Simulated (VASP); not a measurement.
# Settings for HfO₂: response to an epitaxial strain

HfO₂, Fm-3m (no. 225), 12 atoms in the cell. RPBE, relaxations at fixed in-plane lattice; PAW potentials Hf_pv, O (PBE set). VASP 6.6.1.

Wanted: D ln c / d ln a, c relaxed at each in-plane lattice within 0.03 d ln c / d ln a; biaxial modulus within 3 %.

## Cutoff ENCUT (eV)

| Cutoff ENCUT (eV) | D ln c / d ln a, c relaxed at each in-plane lattice (d ln c / d ln a) | Biaxial modulus (GPa) |
|---|---|---|
| 350 | -0.398 | 684.8 |
| 400 | -0.349 | 624.9 |
| 450 | -0.325 | 606.6 |
| 500 | -0.316 | 601.5 |
| 550 | -0.316 | 601.2 |
| 600 (reference) | -0.318 | 602.4 |

Chosen: 450, the loosest value from which every tighter one stays within half of the tolerance.

## The input

INCAR.step1:
```
PREC = Accurate ; ENCUT = 450
EDIFF = 1E-8 ; ISMEAR = 0
SIGMA = 0.05 ; LREAL = F
LASPH = T ; NELM = 100
ALGO = Normal ; LWAVE = F
LCHARG = F ; GGA = RP
IBRION = 2 ; NSW = 60
ISIF = 3 ; EDIFFG = -0.002
POTIM = 0.5 ; KPAR = 4
```

INCAR.step2, as INCAR.step1 but for:
```
+ LATTICE_CONSTRAINTS = .FALSE. .FALSE. .TRUE.
```

KPOINTS:
```
Automatic mesh
0
Gamma
  4 4 4
  0 0 0
```

POSCAR.step1:
```
HfO2
1.0
    5.1150000000      0.0000000000      0.0000000000
    0.0000000000      5.1150000000      0.0000000000
    0.0000000000      0.0000000000      5.1150000000
Hf O
4 8
Direct
    0.0000000000      0.0000000000      0.0000000000
    0.0000000000      0.5000000000      0.5000000000
    0.5000000000      0.0000000000      0.5000000000
    0.5000000000      0.5000000000      0.0000000000
    0.2500000000      0.2500000000      0.7500000000
    0.2500000000      0.7500000000      0.7500000000
    0.2500000000      0.7500000000      0.2500000000
    0.2500000000      0.2500000000      0.2500000000
    0.7500000000      0.2500000000      0.2500000000
    0.7500000000      0.7500000000      0.2500000000
    0.7500000000      0.7500000000      0.7500000000
    0.7500000000      0.2500000000      0.7500000000
```

POSCAR.step2:
```
HfO2
1.0
    5.0997410931      0.0000000000      0.0000000000
    0.0000000000      5.0997410931      0.0000000000
    0.0000000000      0.0000000000      5.0997410931
Hf O
4 8
Direct
    0.0000000000      0.0000000000      0.0000000000
    0.0000000000      0.5000000000      0.5000000000
    0.5000000000      0.0000000000      0.5000000000
    0.5000000000      0.5000000000      0.0000000000
    0.2500000000      0.2500000000      0.7500000000
    0.2500000000      0.7500000000      0.7500000000
    0.2500000000      0.7500000000      0.2500000000
    0.2500000000      0.2500000000      0.2500000000
    0.7500000000      0.2500000000      0.2500000000
    0.7500000000      0.7500000000      0.2500000000
    0.7500000000      0.7500000000      0.7500000000
    0.7500000000      0.2500000000      0.7500000000
```

POSCAR.step4:
```
HfO2
1.0
    4.9977462713      0.0000000000      0.0000000000
    0.0000000000      4.9977462713      0.0000000000
    0.0000000000      0.0000000000      5.0997410931
Hf O
4 8
Direct
    0.0000000000      0.0000000000      0.0000000000
    0.0000000000      0.5000000000      0.5000000000
    0.5000000000      0.0000000000      0.5000000000
    0.5000000000      0.5000000000      0.0000000000
    0.2500000000      0.2500000000      0.7500000000
    0.2500000000      0.7500000000      0.7500000000
    0.2500000000      0.7500000000      0.2500000000
    0.2500000000      0.2500000000      0.2500000000
    0.7500000000      0.2500000000      0.2500000000
    0.7500000000      0.7500000000      0.2500000000
    0.7500000000      0.7500000000      0.7500000000
    0.7500000000      0.2500000000      0.7500000000
```

POSCAR.step6:
```
HfO2
1.0
    5.0487436822      0.0000000000      0.0000000000
    0.0000000000      5.0487436822      0.0000000000
    0.0000000000      0.0000000000      5.0997410931
Hf O
4 8
Direct
    0.0000000000      0.0000000000      0.0000000000
    0.0000000000      0.5000000000      0.5000000000
    0.5000000000      0.0000000000      0.5000000000
    0.5000000000      0.5000000000      0.0000000000
    0.2500000000      0.2500000000      0.7500000000
    0.2500000000      0.7500000000      0.7500000000
    0.2500000000      0.7500000000      0.2500000000
    0.2500000000      0.2500000000      0.2500000000
    0.7500000000      0.2500000000      0.2500000000
    0.7500000000      0.7500000000      0.2500000000
    0.7500000000      0.7500000000      0.7500000000
    0.7500000000      0.2500000000      0.7500000000
```

POSCAR.step8:
```
HfO2
1.0
    5.1507385041      0.0000000000      0.0000000000
    0.0000000000      5.1507385041      0.0000000000
    0.0000000000      0.0000000000      5.0997410931
Hf O
4 8
Direct
    0.0000000000      0.0000000000      0.0000000000
    0.0000000000      0.5000000000      0.5000000000
    0.5000000000      0.0000000000      0.5000000000
    0.5000000000      0.5000000000      0.0000000000
    0.2500000000      0.2500000000      0.7500000000
    0.2500000000      0.7500000000      0.7500000000
    0.2500000000      0.7500000000      0.2500000000
    0.2500000000      0.2500000000      0.2500000000
    0.7500000000      0.2500000000      0.2500000000
    0.7500000000      0.7500000000      0.2500000000
    0.7500000000      0.7500000000      0.7500000000
    0.7500000000      0.2500000000      0.7500000000
```

POSCAR.step10:
```
HfO2
1.0
    5.2017359150      0.0000000000      0.0000000000
    0.0000000000      5.2017359150      0.0000000000
    0.0000000000      0.0000000000      5.0997410931
Hf O
4 8
Direct
    0.0000000000      0.0000000000      0.0000000000
    0.0000000000      0.5000000000      0.5000000000
    0.5000000000      0.0000000000      0.5000000000
    0.5000000000      0.5000000000      0.0000000000
    0.2500000000      0.2500000000      0.7500000000
    0.2500000000      0.7500000000      0.7500000000
    0.2500000000      0.7500000000      0.2500000000
    0.2500000000      0.2500000000      0.2500000000
    0.7500000000      0.2500000000      0.2500000000
    0.7500000000      0.7500000000      0.2500000000
    0.7500000000      0.7500000000      0.7500000000
    0.7500000000      0.2500000000      0.7500000000
```

Commands (each step's output is kept before the next begins):
```
cat potpaw_PBE.64/Hf_pv/POTCAR potpaw_PBE.64/O/POTCAR > POTCAR
cp INCAR.step1 INCAR
cp POSCAR.step1 POSCAR
mpirun -np 4 vasp_std > vasp.out
# POSCAR: the relaxed cell with a and b scaled by 1
cp INCAR.step2 INCAR
cp POSCAR.step2 POSCAR
mpirun -np 4 vasp_std > vasp.out
cp CONTCAR POSCAR
mpirun -np 4 vasp_std > vasp.out
# POSCAR: the relaxed cell with a and b scaled by 0.98
cp POSCAR.step4 POSCAR
mpirun -np 4 vasp_std > vasp.out
cp CONTCAR POSCAR
mpirun -np 4 vasp_std > vasp.out
# POSCAR: the relaxed cell with a and b scaled by 0.99
cp POSCAR.step6 POSCAR
mpirun -np 4 vasp_std > vasp.out
cp CONTCAR POSCAR
mpirun -np 4 vasp_std > vasp.out
# POSCAR: the relaxed cell with a and b scaled by 1.01
cp POSCAR.step8 POSCAR
mpirun -np 4 vasp_std > vasp.out
cp CONTCAR POSCAR
mpirun -np 4 vasp_std > vasp.out
# POSCAR: the relaxed cell with a and b scaled by 1.02
cp POSCAR.step10 POSCAR
mpirun -np 4 vasp_std > vasp.out
cp CONTCAR POSCAR
mpirun -np 4 vasp_std > vasp.out
```

The chosen input took VASP 6.6.1 1976 s on 4 cores (AMD EPYC 7R43 (Zen 3)), a shared host.
